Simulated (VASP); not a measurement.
# Mg2ZnO3 (P-6m2) in VASP: notebook, part 3 of 3

VASP 6.6.1.

### 6 Relaxation of cell and atoms, PBE

This run uses another cell than the first one, of 13.22 Å³/atom, 0.989 times its volume.

INCAR reads:

```
SYSTEM = Mg2ZnO3
PREC     = Normal         ! precision mode
ENCUT    = 520            ! plane-wave cutoff, eV
EDIFF    = 1E-4           ! SCF threshold, eV
ISMEAR   = 0              ! smearing method
SIGMA    = 0.15           ! smearing width, eV
LREAL    = .False.        ! projectors in reciprocal space
LASPH    = .True.         ! aspherical terms in the spheres
NELM     = 60             ! most SCF steps
ALGO     = Fast           ! electronic algorithm
ISIF     = 3              ! what is computed and relaxed
LWAVE    = .False.        ! write WAVECAR
LCHARG   = .False.        ! write CHGCAR
GGA      = PE             ! functional
IBRION   = 2              ! ionic algorithm
NSW      = 24             ! ionic steps
EDIFFG   = -0.08          ! ionic threshold
```

KPOINTS reads:

```
regular mesh
0
Gamma
  4 4 4
  0 0 0
```

POSCAR reads:

```
Mg2ZnO3
1.0
    2.4267665200      1.4010943000      3.8894600800
   -2.4267665200      1.4010943000      3.8894600800
    0.0000000000     -2.8021886100      3.8894600800
Mg Zn O
2 1 3
Direct
    0.6247839300      0.6247839300      0.6247839300
    0.3752160700      0.3752160700      0.3752160700
    0.0000000000      0.0000000000      0.0000000000
    0.0000000000      0.5000000000      0.0000000000
    0.5000000000      0.0000000000      0.0000000000
    0.0000000000      0.0000000000      0.5000000000
```

Potentials or basis: VASP PAW PBE potentials, release 64 (Mg, Zn, O).

On the command line:

```
$ cat potpaw_PBE.64/Mg/POTCAR potpaw_PBE.64/Zn/POTCAR potpaw_PBE.64/O/POTCAR > POTCAR
$ mpirun -np 1 vasp_std > vasp.out
```

OUTCAR:

```text
SYSTEM = Mg2ZnO3
   PREC = Normal
   ENCUT = 520
   EDIFF = 1E-4
   ISMEAR = 0
   LREAL = .False.
   LASPH = .True.
   NELM = 60
   ISIF = 3
   GGA = PE
   IBRION = 2
   NSW = 24
   EDIFFG = -0.08

 ion  position               nearest neighbor table
   1  0.625  0.625  0.625-   6 2.81   5 2.81   4 2.81   3 2.84   3 2.84   3 2.84   2 2.91   2 2.97
                             2 2.97   2 2.97
   2  0.375  0.375  0.375-   6 2.81   5 2.81   4 2.81   3 2.84   3 2.84   3 2.84   1 2.91   1 2.97
                             1 2.97   1 2.97
   3  0.000  0.000  0.000-   4 2.40   5 2.40   4 2.40   5 2.40   6 2.40   6 2.40   2 2.84   1 2.84
                             2 2.84   1 2.84   2 2.84   1 2.84
   4  0.000  0.500  0.000-   3 2.40   3 2.40   1 2.81   2 2.81
   5  0.500  0.000  0.000-   3 2.40   3 2.40   1 2.81   2 2.81
   6  0.000  0.000  0.500-   3 2.40   3 2.40   1 2.81   2 2.81

  LATTYP: Found a trigonal (rhomboedric) cell.
 ALAT       =     4.7937626864
 COS(alpha) =     0.4874539111

  Lattice vectors:

 A1 = (   2.4267665200,   1.4010943000,   3.8894600800)
 A2 = (  -2.4267665200,   1.4010943000,   3.8894600800)
 A3 = (   0.0000000000,  -2.8021886100,   3.8894600800)

Analysis of symmetry for initial positions (statically):
=====================================================================
 Subroutine PRICEL returns:
 Original cell was already a primitive cell.

 Routine SETGRP: Setting up the symmetry group for a
 trigonal (rhombohedral) supercell.

 Subroutine GETGRP returns: Found 12 space group operations
 (whereof 12 operations were pure point group operations)
 out of a pool of 12 trial point group operations.

The static configuration has the point symmetry D_3d.

Analysis of symmetry for dynamics (positions and initial velocities):
=====================================================================
 Subroutine PRICEL returns:
 Original cell was already a primitive cell.

 Routine SETGRP: Setting up the symmetry group for a
 trigonal (rhombohedral) supercell.

 Subroutine GETGRP returns: Found 12 space group operations
 (whereof 12 operations were pure point group operations)
 out of a pool of 12 trial point group operations.

The dynamic configuration has the point symmetry D_3d.

 Subroutine INISYM returns: Found 12 space group operations
 (whereof 12 operations are pure point group operations),
 and found     1 'primitive' translations

----------------------------------------------------------------------------------------

                                     Primitive cell

  volume of cell :      79.3480

  direct lattice vectors                    reciprocal lattice vectors
     2.426766520  1.401094300  3.889460080     0.206035478  0.118954639  0.085701698
    -2.426766520  1.401094300  3.889460080    -0.206035478  0.118954639  0.085701698
     0.000000000 -2.802188610  3.889460080     0.000000000 -0.237909277  0.085701698

  length of vectors
     4.793762686  4.793762686  4.793762689     0.252874683  0.252874683  0.252874683

  position of ions in fractional coordinates (direct lattice)
     0.624783930  0.624783930  0.624783930
     0.375216070  0.375216070  0.375216070
     0.000000000  0.000000000  0.000000000
     0.000000000  0.500000000  0.000000000
[... 34 lines left out ...]
 ===========================================

 Found     13 irreducible k-points:

 Following reciprocal coordinates:
            Coordinates               Weight
  0.000000  0.000000  0.000000      1.000000
  0.250000  0.000000  0.000000      6.000000
  0.500000  0.000000  0.000000      3.000000
  0.250000  0.250000  0.000000      6.000000
  0.500000  0.250000  0.000000     12.000000
 -0.250000  0.250000  0.000000      6.000000
  0.500000  0.500000  0.000000      3.000000
  0.250000  0.250000  0.250000      2.000000
  0.500000  0.250000  0.250000      6.000000
 -0.250000  0.250000  0.250000      6.000000
  0.500000  0.500000  0.250000      6.000000
 -0.250000  0.500000  0.250000      6.000000
  0.500000  0.500000  0.500000      1.000000
   k-points           NKPTS =     13   k-points in BZ     NKDIM =     13   number of bands    NBANDS=     21
   number of dos      NEDOS =    301   number of ions     NIONS =      6
   total plane-waves  NPLWV =  21952
   dimension x,y,z NGX =    28 NGY =   28 NGZ =   28
   dimension x,y,z NGXF=    56 NGYF=   56 NGZF=   56
   ions per type =               2   1   3
   NGX,Y,Z   is equivalent  to a cutoff of   9.71,  9.71,  9.71 a.u.
   NGXF,Y,Z  is equivalent  to a cutoff of  19.42, 19.42, 19.42 a.u.
 SYSTEM =  Mg2ZnO3
   PREC   = normal    normal or accurate (medium, high low for compatibility)
   ISTART =      0    job   : 0-new  1-cont  2-samecut
   ICHARG =      2    charge: 1-file 2-atom 10-const
   ISPIN  =      1    spin polarized calculation?
   LNONCOLLINEAR =      F non collinear calculations
   LSORBIT =      F    spin-orbit coupling
   LASPH  =      T    aspherical Exc in radial PAW
   ENCUT  =  520.0 eV  38.22 Ry    6.18 a.u.   8.91  8.91  8.91*2*pi/ulx,y,z
   NELM   =     60;   NELMIN=  2; NELMDL= -5     # of ELM steps
   EDIFF  = 0.1E-03   stopping-criterion for ELM
   LREAL  =      F    real-space projection
   EDIFFG = -.8E-01   stopping-criterion for IOM
   NSW    =     24    number of steps for IOM
   IBRION =      2    ionic relax: 0-MD 1-quasi-New 2-CG
   NFREE  =      1    steps in history (QN), initial steepest desc. (CG)
   ISIF   =      3    stress and relaxation
   ISYM   =      2    0-nonsym 1-usesym 2-fastsym
   POTIM  = 0.5000    time-step for ionic-motion
   TEBEG  =    0.0;   TEEND  =   0.0 temperature during run
   PSTRESS=    0.0 pullay stress
   NELECT =      34.0000    total number of electrons
   NUPDOWN=      -1.0000    fix difference up-down
   EMIN   =  10.00;   EMAX   =-10.00  energy-range for DOS
   EFERMI =   0.00;   METHOD = LEGACY
   ISMEAR =     0;   SIGMA  =   0.15  broadening in eV -4-tet -1-fermi 0-gaus
   EFERMI_NEDOS =   21; number of points for ismear=-14 and -15
   IALGO  =     68    algorithm
   IMIX   =      4    mixing-type and parameters
     AMIX     =   0.40;   BMIX     =  1.00
     AMIX_MAG =   1.60;   BMIX_MAG =  1.00
  volume/ion in A,a.u.               =      13.22        89.24
  Fermi-wavevector in a.u.,A,eV,Ry     =   1.234210  2.332319 20.725415  1.523275
  Thomas-Fermi vector in A             =   2.368910
   LORBIT       =      0    0 simple, 1 ext, 2 COOP (PROOUT), +10 PAW based schemes
   GGA     = PE    functional components
   LHFCALC =     F    Hartree Fock is set to
   AEXX    =    0.0000 exact exchange contribution
   IVDW    =     0    specifies the selected vdW correction
   LEPSILON=     F    determine dielectric tensor
   LRPA    =     F    only Hartree local field effects (RPA)
 conjugate gradient relaxation of ions
 non-spin polarized calculation
 RMM-DIIS sequential band-by-band and
 Gauss-broadening in eV      SIGMA  =   0.15
  energy-cutoff  :      520.00
  volume of cell :       79.35
 maximum number of plane-waves:      2152
   NGX = 17   NGY = 17   NGZ = 17

--------------------------------------- Ionic step        1  -------------------------------------------

 number of electron      33.9999997 magnetization

 Free energy of the ion-electron system (eV)
  ---------------------------------------------------
  ext. energy  EPLUGINS =         0.00000000
  ---------------------------------------------------
  free energy    TOTEN  =       -19.55047662 eV

  energy without entropy =      -19.50487737  energy(sigma->0) =      -19.52767700

------------------------ aborting loop because EDIFF is reached ----------------------------------------

  FORCE on cell =-STRESS in cart. coord.  units (eV):
  Direction    XX          YY          ZZ          XY          YZ          ZX
  --------------------------------------------------------------------------------------
  -------------------------------------------------------------------------------------
  Total        1.9507161      1.9507161    -16.3672784      0.0000000      0.0000000     -0.0000000
  in kB       39.3884354     39.3884354   -330.4845203      0.0000000      0.0000003     -0.0000000
  external PRESSURE =     -83.9025498 kB  Pullay stress =       0.0000000 kB
[... 742 lines left out ...]
     20       9.2407      0.00000
     21       9.2407      0.00000

[... ionic steps 4 to 18 ...]

--------------------------------------- Ionic step       19  -------------------------------------------

 number of electron      33.9999892 magnetization

------------------------ aborting loop because EDIFF is reached ----------------------------------------
[... 75 lines left out ...]
--------------------------------------- Ionic step       21  -------------------------------------------

 number of electron      33.9999892 magnetization

 Free energy of the ion-electron system (eV)
  ---------------------------------------------------
  ext. energy  EPLUGINS =         0.00000000
  ---------------------------------------------------
  free energy    TOTEN  =       -28.24387086 eV

  energy without entropy =      -28.23791068  energy(sigma->0) =      -28.24089077

 E-fermi :   2.2976     XC(G=0):  -9.8436

 val. band max:        2.1628298960   @ k =   0.5000   0.5000   0.0000
 cond. band min:       3.1236859695   @ k =   0.2500   0.0000   0.0000
 fundamental gap:      0.9608560734
 Fermi energy:         2.2976066054
[... 343 lines left out ...]
  FREE ENERGIE OF THE ION-ELECTRON SYSTEM (eV)
  ---------------------------------------------------
  free  energy   TOTEN  =       -28.2438708636 eV

  energy  without entropy=      -28.2379106770  energy(sigma->0) =      -28.24089077

 reached required accuracy - stopping structural energy minimisation
```

Wall time 3.6 min (1 thread of Intel Xeon Platinum 8259CL at 2.50GHz (Skylake/Cascade Lake), shared host); peak memory 0.17 GiB.

Results:

```
Free energy                            : -28.2439 eV
Relaxed volume                         : 12.76 Å³/atom
Relaxed cell                           : a = 4.292 Å, b = 4.292 Å, c = 4.292 Å, α = 81.20°, β = 81.20°, γ = 81.20°
Space group after relaxing (to 0.05 Å) : R-3m (No. 166)
Energy gained by relaxing              : 1448.9 meV/atom
Ionic steps                            : 21
Pressure after relaxing                : 0.0 GPa
Largest force after relaxing           : 0.063 eV/Å
Band gap on the k mesh                 : none (metal or under the smearing width)
```

Forces in eV/Å, atoms in the order of the input:
```
Mg   0.000  0.000  0.063
Mg   0.000  0.000 -0.063
Zn   0.000  0.000  0.000
O    0.000  0.000  0.000
O    0.000  0.000  0.000
O    0.000  0.000  0.000
```

Stress tensor (GPa, compression positive):
```
-0.03  0.00  0.00
 0.00 -0.03  0.00
 0.00  0.00  0.19
```

The path:
```
step  energy change (eV)  largest force (eV/Å)  pressure (GPa)  volume (Å³)
   1              0.0000                0.1359           -8.39        79.35
   2             -2.5427                2.0282           -5.19        71.08
   3             -4.3196                7.1236           14.47        60.63
   4             -4.8110                7.2576           19.51        59.39
   5             -4.8762                6.8657           33.31        56.76
   6             -6.1588                4.1633           25.44        59.04
   7             -7.1677                1.1568           19.17        62.60
   8             -6.7030                3.5860           17.99        70.05
   9             -7.3492                0.3972           19.92        65.00
  10             -7.9972                0.5371            6.85        68.52
  11             -8.3112                1.7561           -5.05        74.98
  12             -8.3221                1.6333           -3.25        74.09
  13             -8.4580                1.3466           -2.59        73.71
  14             -8.5918                0.7580            1.02        72.91
  15             -8.5958                0.6314            1.93        72.73
  16             -8.6378                0.4473            1.85        73.48
  17             -8.6846                0.1073            1.10        75.64
  18             -8.6848                0.0468            1.28        75.40
  19             -8.6920                0.0944           -0.35        76.54
  20             -8.6920                0.0989           -0.18        76.55
  21             -8.6934                0.0632            0.05        76.53
```

Final structure:
```
Mg Zn O
1.0
     2.79321    1.61266    2.83173
    -2.79321    1.61266    2.83173
     0.00000   -3.22532    2.83173
Mg Zn O
2 1 3
Cartesian
  0.0000 0.0000 5.9859
  0.0000 0.0000 2.5093
  0.0000 0.0000 8.4952
  1.3966 -0.8063 7.0793
  -1.3966 -0.8063 7.0793
  0.0000 1.6127 7.0793
```

Levels at points of the mesh, in eV from the Fermi level:
```csv
k point,band 15,band 16,band 17,band 18,band 19,band 20
"(0.00, 0.00, 0.00)",-1.14,-1.14,-0.83,-0.55,3.23,5.73
"(0.50, 0.00, 0.00)",-2.14,-1.75,-1.07,2.22,3.28,5.87
"(0.50, 0.50, 0.00)",-2.26,-0.92,-0.13,2.66,4.41,5.47
"(0.50, 0.50, 0.50)",-0.47,-0.15,-0.15,1.47,5.57,6.55
```

Caveat: the k mesh is coarse (spacing up to 0.40 Å⁻¹), so the values aren't converged; the relaxation stopped at a loose force limit of 0.08 eV/Å, so its end isn't a converged minimum.

### 7 Relaxation of cell and atoms, PBE

This run uses another cell than the first one, of 13.56 Å³/atom, 1.013 times its volume.

INCAR is that of step 6.

KPOINTS is that of step 6.

POSCAR reads:

```
Mg2ZnO3
1.0
    2.4562576200      1.4181210000      3.8917337200
   -2.4562576200      1.4181210000      3.8917337200
    0.0000000000     -2.8362420000      3.8917337200
Mg Zn O
2 1 3
Direct
    0.8421349700      0.8421349700      0.8421349700
    0.1578650300      0.1578650300      0.1578650300
    0.5000000000      0.5000000000      0.5000000000
    0.0000000000      0.0000000000      0.0000000000
    0.3534469700      0.3534469700      0.3534469700
    0.6465530300      0.6465530300      0.6465530300
```

On the command line:

```
$ cat potpaw_PBE.64/Mg/POTCAR potpaw_PBE.64/Zn/POTCAR potpaw_PBE.64/O/POTCAR > POTCAR
$ mpirun -np 1 vasp_std > vasp.out
```

It took 2.8 min on 1 thread of Intel Xeon Platinum 8259CL at 2.50GHz (Skylake/Cascade Lake), shared host; peak memory 0.17 GiB.

Results (log left out):

| Property | Result |
| --- | --- |
| Free energy | -25.0853 eV |
| Relaxed volume | 18.15 Å³/atom |
| Relaxed cell | a = 4.935 Å, b = 4.935 Å, c = 4.935 Å, α = 74.31°, β = 74.31°, γ = 74.31° |
| Space group after relaxing (to 0.05 Å) | R-3m (No. 166) |
| Energy gained by relaxing | 671.0 meV/atom |
| Ionic steps | 20 |
| Pressure after relaxing | -0.2 GPa |
| Largest force after relaxing | 0.061 eV/Å |
| Band gap on the k mesh | 0.38 eV, indirect (least direct gap 0.69 eV) |

Forces in eV/Å, atoms in the order of the input:
```
Mg   0.000  0.000 -0.022
Mg   0.000  0.000  0.022
Zn   0.000  0.000  0.000
O    0.000  0.000  0.000
O    0.000  0.000 -0.061
O    0.000  0.000  0.061
```

Stress tensor (GPa, compression positive):
```
 0.01  0.00  0.00
 0.00  0.01  0.00
 0.00  0.00 -0.53
```

The path:
```csv
step,energy change (eV),largest force (eV/Å),pressure (GPa),volume (Å³)
1,0.0000,1.4412,7.27,81.34
2,-2.5839,4.7914,12.72,87.88
3,-2.7195,5.6279,22.15,90.50
4,-3.1840,2.2756,18.87,94.93
5,-3.2214,0.6954,18.07,96.81
6,-3.6796,0.4585,11.14,98.95
7,-3.9556,0.3172,1.18,103.33
8,-3.9609,0.2769,1.79,102.86
9,-3.9612,0.2565,2.01,102.72
10,-3.9608,0.2447,2.27,102.60
11,-3.9699,0.1514,2.43,103.01
12,-3.9913,0.1289,1.72,104.25
13,-4.0076,0.6741,0.83,106.74
14,-4.0189,0.4335,0.26,107.71
15,-4.0232,0.2870,0.17,108.31
16,-4.0249,0.0173,-0.78,109.53
17,-4.0253,0.0820,-0.53,109.12
18,-4.0252,0.1121,-0.32,108.99
19,-4.0253,0.0989,-0.33,109.06
20,-4.0262,0.0606,-0.17,108.88
```

Final structure:
```yaml
crystal:
  lattice:
    - [2.98102, 1.72109, 3.53690]
    - [-2.98102, 1.72109, 3.53690]
    - [0.00000, -3.44218, 3.53690]
  atoms:
    - { symbol: Mg, position: [0.83082, 0.83082, 0.83082] }
    - { symbol: Mg, position: [0.16918, 0.16918, 0.16918] }
    - { symbol: Zn, position: [0.50000, 0.50000, 0.50000] }
    - { symbol: O, position: [0.00000, 0.00000, 0.00000] }
    - { symbol: O, position: [0.33826, 0.33826, 0.33826] }
    - { symbol: O, position: [0.66174, 0.66174, 0.66174] }
```

Levels at points of the mesh, in eV from the valence-band top:
```csv
k point,band 15,band 16,band 17,band 18,band 19,band 20
"(0.00, 0.00, 0.00)",-1.01,-0.31,-0.31,0.38,4.38,4.38
"(0.50, 0.00, 0.00)",-1.01,-0.30,-0.27,2.44,2.91,2.93
"(0.50, 0.50, 0.00)",-0.61,-0.43,-0.30,2.74,3.55,4.33
"(0.50, 0.50, 0.50)",-1.29,0.00,0.00,3.54,5.06,5.06
```

Caveat: the volume moved by over 15 % at a fixed basis, so the end points are rough; the relaxation stopped at a loose force limit of 0.08 eV/Å, so its end isn't a converged minimum.

### 8 The runs side by side

| k mesh | mesh quality | gap on the mesh (eV) | pressure (GPa) | relaxed volume (Å³/atom) | largest force (eV/Å) |
| --- | --- | --- | --- | --- | --- |
| 5 × 5 × 2 | coarse | none | 0.0 | 12.64 | - |
| 4 × 4 × 2 | coarse | 0.57 | -0.2 | 11.35 | 0.04 |
| 4 × 4 × 4 | coarse | none | 0.0 | 12.76 | 0.06 |
| 4 × 4 × 3 | coarse | none | 0.3 | 18.75 | 0.04 |
| 4 × 4 × 4 | not flagged | 0.38 | -0.2 | 18.15 | 0.06 |

Alike in all rows: task relaxation of cell and atoms; level PBE; potentials or basis VASP PAW PBE potentials, release 64 (Mg, Zn, O); no spin polarisation; cell relaxed; cutoff (eV) 520; smearing gaussian 0.15 eV.

Caveats: some runs use coarse meshes; the relaxation stopped at a loose force limit of 0.08 eV/Å, so its end isn't a converged minimum; the volume moved by over 15 % at a fixed basis, so the end points are rough (some runs).

Absolute energies hang on the potentials; compare differences alone.
